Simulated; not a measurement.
Au: pressure against volume scale

Results calculated with an electronic-structure code, not measured. Plane-wave DFT, scalar-relativistic PAW made under PBE with cores redone for the functional, no dispersion; the given relaxed cell is scaled uniformly, energy at zero smearing counts from the unscaled cell, pressure at the given Fermi-Dirac smearing is positive in compression.

The cell before it is scaled or strained (space group P6_3/mmc, No. 194):
```
CELL_PARAMETERS angstrom
2.94520 0.00000 0.00000
-1.47260 2.55060 0.00000
0.00000 0.00000 9.86140
ATOMIC_POSITIONS crystal
Au 0.00000 0.00000 0.00000
Au 0.00000 0.00000 0.50000
Au 0.33333 0.66667 0.25000
Au 0.66667 0.33333 0.75000
```

Settings of every row: spin polarised no; functional RPBE; wave cutoff 420 eV; smearing width 0.1 eV; k mesh 14x14x4.

Atom starting moment: 0 on all atoms.

Limits: no spin-orbit coupling, which can matter with elements this heavy; the cell comes from a prototype or a list of computed structures and needn't be the stable phase.

```
row  volume scale  V (Å³/atom)  pressure (GPa)  energy change per atom (meV)
  1          0.88       16.297           22.59                        135.17
  2          0.92       17.038           12.92                         54.26
  3          0.96       17.779               ?                             ?
  4          1.04       19.261           -4.07                          9.69
  5          1.08       20.001           -7.17                         35.95
  6          1.12       20.742           -9.47                          74.6
```

Question: what pressure should row 3 give?

Worked fit of pressure. Take u = (V_r/V)^(2/3) − 1 with V_r = 19.261 Å³ an atom, which is twice the finite (Eulerian) strain; such expansions in the strain, on which the Birch-Murnaghan equation of state is built, carry the rest volume and the bulk modulus. The shown rows have u = 0.11784, 0.08519, 0, -0.02482, -0.04819. Least squares give pressure = −4.167 + 142.173 × u + 712.12 × u² GPa; a straight line predicts inner rows, each left out in turn, worse (root mean square 2.1 against 0.27 GPa). The rows lie off it by 0.11, -0.19, 0.10, 0.09, -0.11 (root mean square 0.13 GPa). The withheld row has u = 0.05483, so the fit gives −4.167 + 142.173 × (0.05483) + 712.12 × (0.05483)² = 5.77 GPa.

The calculation gave 5.6 GPa. The fit lies 0.17 GPa (3 % of the value, 0.53 % of the column's range) above it; its largest miss of a shown row is 0.19 GPa.

The other values of row 3: energy change per atom 12.41 meV.

Run times: 7 timed runs behind this (RPBE equation of state; inputs of 4 atoms) took 4 to 6.9 s of wall time each (median 4.7 s), on 2 threads (processor not recorded). The program was a development build.
